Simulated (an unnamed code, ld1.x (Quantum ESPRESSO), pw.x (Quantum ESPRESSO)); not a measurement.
## From atom to crystal: ultrasoft potential for B

boron, ultrasoft, made with ld1.x (Quantum ESPRESSO) 7.5 (PBE, scalar-relativistic). Core [He], reference 2s1 2p0 (charge +2). Waves: 2s (bound): rcut 1.05, rcutus 1.25 bohr; 2s channel at 2.75 Ry: rcut 1.05, rcutus 1.25 bohr; 2p (bound, empty): rcut 1.65, rcutus 1.85 bohr; 2p channel at -0.9 Ry: rcut 1.65, rcutus 1.85 bohr; 3d channel at 0.05 Ry: rcut 1.45, rcutus 1.95 bohr. Local part: all-electron potential smoothed inside 1.00 bohr (lloc = -1). Core correction: a·sin(br)/r model core inside 0.85 bohr. Augmentation charge: PSQ, inside the norm-conserving radii.

Atomic tests: cutoffs needed: 18 Ry and 25 Ry (the cutoffs (Ry, on a coarse ladder) from which the occupation-weighted sum of valence levels, in a spherical-Bessel basis at the reference potential, stays within 10 and 1 mRy of its value at 400 Ry); ghost test: no extra level below or beside the all-electron valence levels (s, p, d, f tested) (spherical-Bessel basis up to 400 Ry, 20 bohr box); largest excitation error: +46 meV (all-electron minus pseudo) for 2s2 2p0.5, out of 7 test configurations.

Crystal test: fcc B in pw.x 7.5, no spin, 18³ k-points, Fermi–Dirac smearing 0.01 Ry, cutoffs 40/340 Ry. The reference is all-electron LAPW (unnamed code) with the same functional, mesh and smearing; V0 and B0 come from Birch–Murnaghan fits to the pressures at five volumes. Errors are pseudo minus all-electron; Δ is the rms difference of the E(V) curves that follow from these fits, minima aligned, over ±6 % about the mean V0. Mesh and smearing are coarse, so the numbers serve the comparison and aren't converged zero-temperature values; the lattice is a test structure that the element need not adopt.

All-electron: a0 = 2.867 Å (V0 = 5.89 Å³/atom), B0 = 270.8 GPa.

Question: How far does the potential miss the all-electron equation of state?

Answer: mean pressure error (GPa): +2.76; a0 (Å): 2.876; a0 error (%): +0.33; B0 error (%): -0.2; Δ (meV/atom): 3.5.

```json
{"V (Å³/atom)": "5.603", "P all-electron (GPa)": "14.83", "P pseudo (GPa)": "18.12"}
{"V (Å³/atom)": "5.751", "P all-electron (GPa)": "6.76", "P pseudo (GPa)": "9.75"}
{"V (Å³/atom)": "5.898", "P all-electron (GPa)": "-0.40", "P pseudo (GPa)": "2.33"}
{"V (Å³/atom)": "6.045", "P all-electron (GPa)": "-6.74", "P pseudo (GPa)": "-4.25"}
{"V (Å³/atom)": "6.193", "P all-electron (GPa)": "-12.37", "P pseudo (GPa)": "-10.09"}
```

Question: At the middle volume, how do free energy and pressure move when the wave cutoff is lowered (ecutrho held at 340 Ry)?

Answer:

```json
{"cutoff (Ry)": "18", "shift of F (meV/atom)": "+73.4", "shift of P (GPa)": "-7.90"}
{"cutoff (Ry)": "24", "shift of F (meV/atom)": "+20.1", "shift of P (GPa)": "-0.99"}
{"cutoff (Ry)": "32", "shift of F (meV/atom)": "+8.0", "shift of P (GPa)": "-0.45"}
```

The run at the middle volume (195 k-points, 8 iterations) took about 2.6 s on one core of a shared host (Neoverse-V2, 96 threads, 742 GiB, load 41).
